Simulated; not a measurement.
A calculation with the unnamed code. Plane-wave DFT: an element X is put into a periodic supercell of the crystal below and the atoms relax. X is one of the candidates, and is told by the neutral defect's formation energy over the elements (uncorrected), its moments where the run had spin, and its relaxed neighbours, eight at most.

```
cell
1.0
     4.8001    0.0000    0.0000
     0.0000    4.8001    0.0000
     0.0000    0.0000    4.8001
Yb Sn O
3 1 1
Direct
  0.0000 0.5000 0.5000
  0.5000 0.0000 0.5000
  0.5000 0.5000 0.0000
  0.0000 0.0000 0.0000
  0.5000 0.5000 0.5000
```

- host atoms in supercell: 20
- functional: PBE
- wave cutoff: 420 eV
- k mesh: 3, 3, 3
- k shift: 0, 0, 0 mesh steps
- gaussian smearing: 0.05 eV
- start displacement: 0.05 angstrom
- electrons started on: no chosen atoms
- candidate elements: H, Ca, Sr, Y, Hf, Pb
- found formation energy: 0.285 eV
- found largest move from host sites: 0.157 angstrom

| supercell vector | supercell times a (host cell vectors) | supercell times b (host cell vectors) | supercell times c (host cell vectors) |
| --- | --- | --- | --- |
| A | -1 | 1 | 1 |
| B | 1 | -1 | 1 |
| C | 1 | 1 | -1 |

| change element | change kind | change place a (host cell vectors) | change place b (host cell vectors) | change place c (host cell vectors) |
| --- | --- | --- | --- | --- |
| X | interstitial | 0 | 0 | 0.5 |

| found neighbour element | found neighbour distance (angstrom) |
| --- | --- |
| Yb | 2.337 |
| Yb | 2.337 |
| Yb | 2.337 |
| Yb | 2.337 |
| Sn | 2.555 |
| Sn | 2.56 |

Which element is X?

H.

Caveats: 4f shell without a U, which puts 4f levels too near the Fermi level; one random start near the defect, so other minima are possible; the supercell is small.

Wall-clock times: PBE single point (20 atoms), 5.8 s; PBE cell relaxation (5 atoms), 7.8 s; PBE relaxation (21 atoms), 2.6 min. They ran on 8 threads of Arm Neoverse V2. Launch command: `dft run input.yaml --threads 8 --pin off --max-ram 14336MiB --backend cpu --events-out ev --progress --plain --runs-dir out`. This isn't a like-for-like benchmark. The machines were shared, and the program was a development build.
